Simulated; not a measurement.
These are results of DFT PBE, scalar-relativistic, plane waves, PAW, and for the lanthanide a 4f-in-core norm-conserving potential, not measurements. Cutoff 690 eV, Γ-centred meshes of about 0.25 Å⁻¹ or finer for metals and 0.3 Å⁻¹ for insulators (2π included), Gaussian smearing. Collinear spin where magnetic atoms keep a moment.

All energies are static (0 K, no zero-point motion).

Two forms of Ho₄Ti were relaxed alike.

A. (ferromagnetic moments up to 1.4 μB)

```
Ho Ti
1.0
    -4.37939    4.37939    1.91069
     4.37939   -4.37939    1.91069
     4.37939    4.37939   -1.91069
Ho Ti
4 1
Direct
  0.50000 0.77598 0.27598
  0.50000 0.22402 0.72402
  0.77598 0.50000 0.27598
  0.22402 0.50000 0.72402
  0.00000 0.00000 0.00000
```

B. (no moments)

```
Ho Ti
1.0
     5.36753    0.00000    0.00000
     0.00000    5.36753    0.00000
     0.00000    0.00000    5.36753
Ho Ti
4 1
Direct
  0.50000 0.00000 0.00000
  0.00000 0.50000 0.00000
  0.00000 0.00000 0.50000
  0.50000 0.50000 0.50000
  0.00000 0.00000 0.00000
```

Question: Which would you expect to be lower, and how large is the difference?

Answer: A is lower, by 171 meV/atom. A has space group I4/mmm (No. 139), 29.3 Å³/atom and no gap on its mesh; B has space group Pm-3m (No. 221), 30.9 Å³/atom and no gap. Counting all near atoms (those within 1.25 times the shortest distance at each site; a plus sign parts nearer from farther groups; a slash parts the counts of unlike sites), A has Ho 8+2, Ti 8+2 and B has Ho 2/12+8, Ti 6. Their magnetic states differ too, which can make part of the margin. The denser one is the lower, and pressure would at first widen the difference. Even the lower one lies +0.31 eV/atom against the reference forms of the elements (uncorrected), so neither is stable at this level. Both come from trial cells of a structure search.

The magnetic state reached may not be the lowest. Trial moments fell under 0.15 μB along the way in Pm-3m; another start might hold them. Cells relaxed within their symmetry can be saddle points. Some types were kept out of the candidates beforehand, so the set may lack a known form.

The lanthanide is trivalent by construction, without f bands, f moments or other valences.

Wall time of the runs with 5 atoms in the input, where recorded: PBE single point, 29 s; PBE cell relaxation (2 runs), 3.5 to 18 min each. They ran on one thread of AMD EPYC 7R43 (Zen 3). Launch command: `dft run input.yaml --threads 1 --pin off --max-ram 2816MiB --backend cpu --events-out ev --progress --plain --runs-dir out`. The times give a sense of scale, and aren't a controlled comparison. The hosts were shared with other jobs. The program was a development build.
